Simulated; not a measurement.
**Co started on a K site in cubic perovskite KTaO3, 40 atoms, charge 0**

All numbers come from an electronic-structure code (PAW, plane waves, no spin–orbit coupling) at the single k point (¼, ¼, ¼) without its symmetry partners. The atoms were relaxed with PBEsol in a fixed cell; other functionals are single points on those atoms unless said otherwise. The valence top and gap of the host come from its small cell on a dense mesh, with the band extrema sought between the mesh points, lined up by the mean potential, PBEsol gap 2.13 eV, HSE06 gap 3.59 eV.

Relaxed structure:

```
CELL_PARAMETERS angstrom
7.97088 0.00000 0.00000
0.00000 7.97088 0.00000
0.00000 0.00000 7.97088
ATOMIC_POSITIONS crystal
K 0.99765 0.99868 0.99929
K 0.99671 0.99873 0.49771
K 0.99715 0.50553 0.99585
K 0.99398 0.50467 0.49831
K 0.50699 0.99707 0.00119
K 0.50601 0.99826 0.49768
K 0.50587 0.50506 0.99773
Co 0.37965 0.40347 0.51547
Ta 0.25543 0.24326 0.24818
Ta 0.24186 0.24845 0.75600
Ta 0.25395 0.74919 0.25449
Ta 0.25181 0.75144 0.74871
Ta 0.75277 0.25064 0.24396
Ta 0.74577 0.25673 0.73929
Ta 0.75001 0.74752 0.24863
Ta 0.74866 0.75211 0.74572
O 0.26241 0.27191 0.00028
O 0.24010 0.21917 0.49868
O 0.25514 0.73257 0.01007
O 0.25222 0.77432 0.50522
O 0.74050 0.25468 0.98899
O 0.76406 0.25326 0.49207
O 0.75503 0.75551 0.99950
O 0.75689 0.75657 0.49952
O 0.00927 0.25934 0.23599
O 0.00025 0.25722 0.75104
O 0.00847 0.74313 0.25284
O 0.00379 0.76239 0.75311
O 0.50820 0.24314 0.24579
O 0.49464 0.28038 0.70387
O 0.50678 0.75818 0.25091
O 0.50373 0.75710 0.75483
O 0.25373 0.99909 0.23805
O 0.25864 0.00721 0.77275
O 0.27693 0.49691 0.31277
O 0.25158 0.50979 0.74101
O 0.76339 0.00312 0.24620
O 0.74413 0.01037 0.74521
O 0.75439 0.50251 0.24304
O 0.75806 0.50767 0.74872
```

Chemical potentials μ are those of reference phases of the elements at zero temperature by the same functional (the usual solids, diamond for C, grey Sn, and the molecules H2, N2, O2, F2, Cl2, Br2 and S8).

```
functional  E(defect) − E(host) − Σ nμ + q·E_VBM (eV)  monopole (eV)  alignment (eV)  formation energy at E_F = VBM (eV)  moment (μB)               wall time, shared host
    PBEsol                                       6.07           0.00            0.00                                6.07  0 (no spin)  2.8 min on NVIDIA H100 (relaxation)
     HSE06                                       5.22           0.00            0.00                                5.22  0 (no spin)                  56 s on NVIDIA H100
```

HSE06 one-electron levels near the gap (the ten most localised at most), from the host's valence top:

```csv
level (eV),spin,filling,atoms sharing it,element of the atom with most weight
-0.23,both,2.00,13.2,spread
-0.19,both,2.00,14.4,spread
0.97,both,2.00,1.7,Co
1.41,both,2.00,1.5,Co
1.60,both,2.00,1.5,Co
2.35,both,2.00,1.8,Co
```

The charge may sit partly in a band of the host, at the cell's one k point and not at the band edge; then the formation energy is too high and the charge correction doesn't apply as it stands.

The runs had no spin polarisation though PBEsol leaves holes or close levels at the Fermi level; a state of higher spin may be lower.

All elements are taken at their own reference at once; growth conditions shift these energies, within the limits that competing phases set.

The ideal cubic host may itself distort, and that gain is in these energies.

One k point and a cell of this size can leave errors of several tenths of an eV in such numbers.
